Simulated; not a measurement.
The cell below belongs to a search over invented structures; it isn't taken from experiment.

Input and command of a plane-wave DFT calculation:

```yaml
crystal:
  lattice:
    - [3.3479755892, 0.0, 0.0]
    - [0.0, 2.7670934365, 2.7567630395]
    - [0.0, -5.5341868731, 5.513526079]
  atoms:
    - { symbol: Sm, position: [0.5, 0.8729552545, 0.4364776273] }
    - { symbol: Sm, position: [0.5, 0.8729552545, 0.9364776273] }
    - { symbol: V, position: [0.0, 0.3615704903, 0.1807852452] }
    - { symbol: V, position: [0.0, 0.3615704903, 0.6807852452] }
    - { symbol: "N", position: [0.0, 0.8857581446, 0.1930002752] }
    - { symbol: "N", position: [0.0, 0.8857581446, 0.6930002752] }
    - { symbol: "N", position: [0.0, 0.3860005504, 0.4428790723] }
    - { symbol: "N", position: [0.0, 0.3860005504, 0.9428790723] }
basis:
  ecutwfc: 690
kpoints:
  mp_grid: { grid: [6, 6, 4] }
hamiltonian:
  xc: pbe
  pseudopotentials:
    kind: paw
    paw: { Sm: "pseudopotentials/pbe/nc/lanthanide_3plus/Sm.nc.paw" }
scf:
  occupations: { method: gaussian, width: 0.2 }
  lower_state_search: "off"
output:
  forces: true
  stress: true
  eigenvalues: true
```

```bash
dft run input.yaml --threads 1 --pin off --max-ram 2816MiB --backend cpu --events-out ev --progress --plain --runs-dir out
```

Processor: Intel(R) Xeon(R) Processor @ 2.50GHz (Skylake/Cascade Lake), 1 thread, on a host shared with other jobs.

Question: Estimate time, memory and problem size.

Answer: About 66 s, peak memory 0.63 GiB. It solves 42 bands at 56 k points (after reduction by symmetry) with about 4163 plane waves, in 9 SCF iterations.

With its 4f electrons in the core of a norm-conserving potential, the lanthanide is trivalent by construction, without f bands, f moments or other valences.
